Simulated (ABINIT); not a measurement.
Ti2C:

```
Ti C
1.0
     3.05719    0.00000    0.00000
     0.00000    3.05719    0.00000
     0.00000    0.00000    4.19852
Ti C
2 1
Direct
  0.00000 0.00000 0.00000
  0.50000 0.50000 0.50000
  0.00000 0.00000 0.50000
```

The cell was built by a generator and needn't be a form met in nature.

| Item | Value |
| --- | --- |
| Program | ABINIT 10.8.3 (patched build) |
| Task | single point |
| Functional | PBE |
| Potentials or basis | JTH PAW PBE v2.0 |
| Cutoff | 517 eV |
| k mesh | 9 × 9 × 6 |
| Occupations | fermi-dirac, width 0.05 eV |
| Spin | no spin polarisation |

On this cell: pressure 0.3 GPa; largest force under 0.003 eV/Å; band gap on the k mesh none (metal or under the smearing width).

The same run follows on a disturbed copy (atoms moved at random, drawn with an rms of 0.05 Å):

```
Ti C
1.0
     3.05719    0.00000    0.00000
     0.00000    3.05719    0.00000
     0.00000    0.00000    4.19852
Ti C
2 1
Direct
  0.01111 0.99684 0.99895
  0.50342 0.49277 0.50255
  0.00276 0.00642 0.51061
```

Q: What changes?

A: The energy (extrapolated to zero smearing) moves by +8.0 meV/atom; pressure 0.6 GPa; largest force 0.708 eV/Å; band gap on the k mesh none (metal or under the smearing width).

Forces on the atoms (eV/Å):
```
Ti  -0.141 -0.004  0.673
Ti   0.077  0.332 -0.049
C    0.064 -0.328 -0.624
```

Stress tensor (GPa, compression positive):
```
 0.69 -0.02  0.08
-0.02  0.53 -0.12
 0.08 -0.12  0.66
```

Cost: of two timed runs behind this (PBE single point; inputs of 3 atoms), the shorter took 45 s of wall time and the longer 2.6 min, on one thread of Arm Neoverse V1. Launch command: `abinit run.abi > log 2>&1`. The hosts were shared, so the times are rough.
